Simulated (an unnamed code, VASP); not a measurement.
## One calculation of SiC, two programs

File INCAR:

```
PREC = Accurate
ENCUT = 600
EDIFF = 1E-6
ISMEAR = 0
SIGMA = 0.1
LREAL = F
LASPH = T
NELM = 80
ALGO = Normal
ISIF = 3
LWAVE = F
LCHARG = F
GGA = PE
IBRION = 2
NSW = 90
EDIFFG = -0.04
```

The input KPOINTS:

```
regular mesh
0
Gamma
  6 6 6
```

POSCAR

```
SiC
1.0
    1.3528100700      0.7810452600      4.4182591900
   -1.3528100700      0.7810452600      4.4182591900
    0.0000000000     -1.5620905200      4.4182591900
Si C
1 1
Direct
    0.0000000000      0.0000000000      0.0000000000
    0.5000000000      0.5000000000      0.5000000000
```

Input for the unnamed code:

```yaml
crystal:
  lattice:
    - [1.35281007, 0.78104526, 4.41825919]
    - [-1.35281007, 0.78104526, 4.41825919]
    - [0.0, -1.56209052, 4.41825919]
  atoms:
    - { symbol: Si, position: [0.0, 0.0, 0.0] }
    - { symbol: C, position: [0.5, 0.5, 0.5] }
basis:
  ecutwfc: 420
kpoints:
  mp_grid: { grid: [6, 6, 6] }
hamiltonian:
  xc: pbe
scf:
  occupations: { method: gaussian, width: 0.1 }
  lower_state_search: "off"
output:
  forces: true
  stress: true
  eigenvalues: true
relax:
  adjacent_minimum: "off"
  f_tol: 0.04
  max_steps: 70
  cell: { stress_tol: 0.4 }
```

Alike in both runs: task relaxation of cell and atoms; functional PBE; k mesh 6 × 6 × 6; occupations gaussian, width 0.1 eV; no spin polarisation.

|  | VASP | unnamed code |
| --- | --- | --- |
| version | VASP 6.6.1 | unnamed code |
| potentials or method | VASP PAW PBE potentials, release 64 (Si, C) | scalar-relativistic, plane waves, PAW |
| plane-wave cutoff (eV) | 600 | 420 |
| valence electrons in the cell | 8 | 8 |

The unnamed code gave:

```
gap on the k mesh at the Fermi level, each at its own relaxed structure (eV) : none
relaxed volume (Å³/atom)                                                     : 8.32
relaxed cell length with the largest relative difference (Å)                 : 2.866
energy change over the relaxation (meV/atom)                                 : -2184
```

Question: Estimate VASP's values.

Answer: gap on the k mesh at the Fermi level, each at its own relaxed structure (eV): none; relaxed volume (Å³/atom): 8.31; relaxed cell length with the largest relative difference (Å): 2.867; energy change over the relaxation (meV/atom): -2178.

A gap of «none» marks a metal or a gap that the smearing closes.

Caveats: the k mesh is coarse (spacing up to 0.45 Å⁻¹), so the values aren't converged; the volume moved by over 15 % (VASP).

Cost of the runs:

|  | unnamed code | VASP |
| --- | --- | --- |
| wall time | 15 s | not given |
| run on | 1 thread | 1 core |
| processor | Intel Xeon at 2.7 GHz | Intel Xeon 6975P-C (Granite Rapids) |
| launch command | `dft run input.yaml --threads 1 --pin off --max-ram 2560MiB --backend cpu --events-out ev --progress --plain --runs-dir out` | `mpirun -np 1 vasp_std > vasp.out` |

Each time is that of a single run on a shared host, so it is rough. The unnamed code's time covers its whole relaxation, of 17 steps. The unnamed code was a development build. These times show the scale of the cost.
